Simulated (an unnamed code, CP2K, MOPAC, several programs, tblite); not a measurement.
Energy against volume for SrTe in the zincblende structure, at fixed shape and fractional coordinates, computed by several methods (PBE and r2SCAN, where shown, with plane waves in the unnamed code); the cell shown is that of r2SCAN. The symmetry is F-43m (No. 216, cubic); a = 7.450 Å in the conventional setting, 51.68 Å³ an atom. Sr is surrounded by 4 Te at 3.23 Å; Te is surrounded by 4 Sr at 3.23 Å. Computed, not measured; no magnetism was allowed, and whether the structure is a known phase isn't checked. Energies count from each curve's lowest point; fits are third-order Birch-Murnaghan.

```cif
data_structure
_symmetry_space_group_name_H-M 'F-43m'
_symmetry_Int_Tables_number 216
_cell_length_a 7.4497
_cell_length_b 7.4497
_cell_length_c 7.4497
_cell_angle_alpha 90.000
_cell_angle_beta 90.000
_cell_angle_gamma 90.000
_cell_volume 413.44
loop_
_atom_site_label
_atom_site_type_symbol
_atom_site_symmetry_multiplicity
_atom_site_Wyckoff_symbol
_atom_site_fract_x
_atom_site_fract_y
_atom_site_fract_z
_atom_site_occupancy
Sr1 Sr 4 a 0.00000 0.00000 0.00000 1
Te1 Te 4 d 0.25000 0.25000 0.75000 1
```

PM7 (MOPAC), on the shape of the cell shown, as a cluster of 64 atoms at the zone centre:
```
V (Å³/atom)  E (meV/atom)
     45.478          0.00
     48.579        204.20
     51.680        432.06
     54.780        625.13
     57.881        802.88
```
The lowest point is an end point, so the minimum isn't bracketed.

Task: PBE/DZVP (CP2K), on the shape of the cell shown, gives
```csv
V (Å³/atom),E (meV/atom)
45.478,73.35
48.579,18.94
51.680,0.00
54.780,7.11
57.881,33.41
```
What equilibrium volume and bulk modulus follow?

Result: V₀ = 52.25 Å³ an atom and B₀ = 21 GPa.

Task: GFN2-xTB (tblite), on the shape of the cell shown, as a cluster of 64 atoms at the zone centre, gives
```tsv
V (Å³/atom)	E (meV/atom)
45.478	21.47
48.579	0.33
51.680	0.00
54.780	13.53
57.881	35.61
```
This method gives a far smaller gap than DFT, or none.
What equilibrium volume and bulk modulus follow?

Result: V₀ = 50.12 Å³ an atom and B₀ = 14 GPa.

light PBE (260 eV, its own mesh), on the shape of the cell shown:
```
V (Å³/atom)  E (meV/atom)
     47.545         54.69
     49.613          0.00
     51.680         30.22
     53.747         38.73
     55.814         39.39
     57.881         41.69
```
The points scatter about a smooth fit, as a low cutoff and a light mesh can make them, so no fit is quoted.

Task: r2SCAN, on the shape of its own relaxed cell, gives
```tsv
V (Å³/atom)	E (meV/atom)
48.579	14.47
50.129	3.37
51.680	0.00
53.230	3.29
54.780	12.29
```
What equilibrium volume and bulk modulus follow?

Result: V₀ = 51.65 Å³ an atom and B₀ = 23 GPa.

Spin-orbit coupling is left out, which matters wherever the heavy atoms make up the band edges.

Wall time of the runs, where recorded: PBE single point in the unnamed code (6 runs, 2 atoms), 0.52 to 0.81 s each on 2 threads; r2SCAN single point in the unnamed code (5 runs, 2 atoms), 6.2 to 6.3 s each on 2 threads. They ran on Arm Neoverse N1. The hosts were shared with other jobs. The unnamed code was a development build.
